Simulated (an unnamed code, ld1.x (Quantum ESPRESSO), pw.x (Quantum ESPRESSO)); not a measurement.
# Equation-of-state test of one TM potential (Sc)

ld1.x (Quantum ESPRESSO) 7.5 input, shortened:

```
&input
   title='Sc', zed=21., rel=1, dft='PBE', iswitch=3,
   config='[Ar] 3d1 4s2 4p0 4f-2'
 /
 &inputp
   pseudotype=2, tm=.true., lloc=0,
   nlcc=.true., new_core_ps=.true., rcore=1.15
 /
4
4P  2  1   0.00   0.00  4.20  4.20  0.0
3D  3  2   1.00   0.00  1.70  1.70  0.0
4F  4  3  -2.00   0.45  4.25  4.25  0.0
4S  1  0   2.00   0.00  2.15  2.15  0.0
 &test
   configts(1)='3d1 4s2 4p0'
 /
```

Atomic tests: cutoffs needed: 55 Ry and 70 Ry (the cutoffs (Ry, on a coarse ladder) from which the occupation-weighted sum of valence levels, in a spherical-Bessel basis at the reference potential, stays within 10 and 1 mRy of its value at 400 Ry); ghost test: no extra level below or beside the all-electron valence levels (p, d, f, s tested) (spherical-Bessel basis up to 400 Ry, 20 bohr box); largest excitation error: -228 meV (all-electron minus pseudo) for 3d0 4s2 4p1, out of 7 test configurations.

Crystal test: diamond Sc in pw.x 7.5, no spin, 8³ k-points, Fermi–Dirac smearing 0.01 Ry, cutoffs 85/340 Ry. The reference is all-electron LAPW (unnamed code) with the same functional, mesh and smearing; V0 and B0 come from Birch–Murnaghan fits to the pressures at five volumes. Errors are pseudo minus all-electron; Δ is the rms difference of the E(V) curves that follow from these fits, minima aligned, over ±6 % about the mean V0. Mesh and smearing are coarse, so the numbers serve the comparison and aren't converged zero-temperature values; the lattice is a test structure that the element need not adopt.

```json
{"V (Å³/atom)": "35.067", "P all-electron (GPa)": "0.42", "P pseudo (GPa)": "1.51"}
{"V (Å³/atom)": "35.990", "P all-electron (GPa)": "0.20", "P pseudo (GPa)": "1.19"}
{"V (Å³/atom)": "36.913", "P all-electron (GPa)": "-0.00", "P pseudo (GPa)": "0.89"}
{"V (Å³/atom)": "37.836", "P all-electron (GPa)": "-0.19", "P pseudo (GPa)": "0.62"}
{"V (Å³/atom)": "38.759", "P all-electron (GPa)": "-0.37", "P pseudo (GPa)": "0.35"}
```

All-electron: a0 = 6.658 Å (V0 = 36.90 Å³/atom), B0 = 7.9 GPa.

Pseudopotential: mean pressure error (GPa): +0.90. The pressure does not cross zero within the volumes sampled, so no fit is given. The largest radius (4.25 bohr) exceeds half the bond length (2.72 bohr), so the spheres overlap, which is one possible source of error among others. This is a poor potential for the solid. The logarithmic derivative shows an extra or strongly shifted pseudo pole above the reference energy (s near 1.15 Ry).

Question: At the middle volume, how do free energy and pressure move when the wave cutoff is lowered (ecutrho kept at four times it)?

Answer:

```tsv
cutoff (Ry)	shift of F (meV/atom)	shift of P (GPa)
38	+1584.7	-16.46
51	+290.3	-6.08
68	+12.6	-0.53
```

The run at the middle volume (29 k-points, 11 iterations) took about 63 s on one core of a shared host (Neoverse-V1, 32 threads, 247 GiB, load 24).
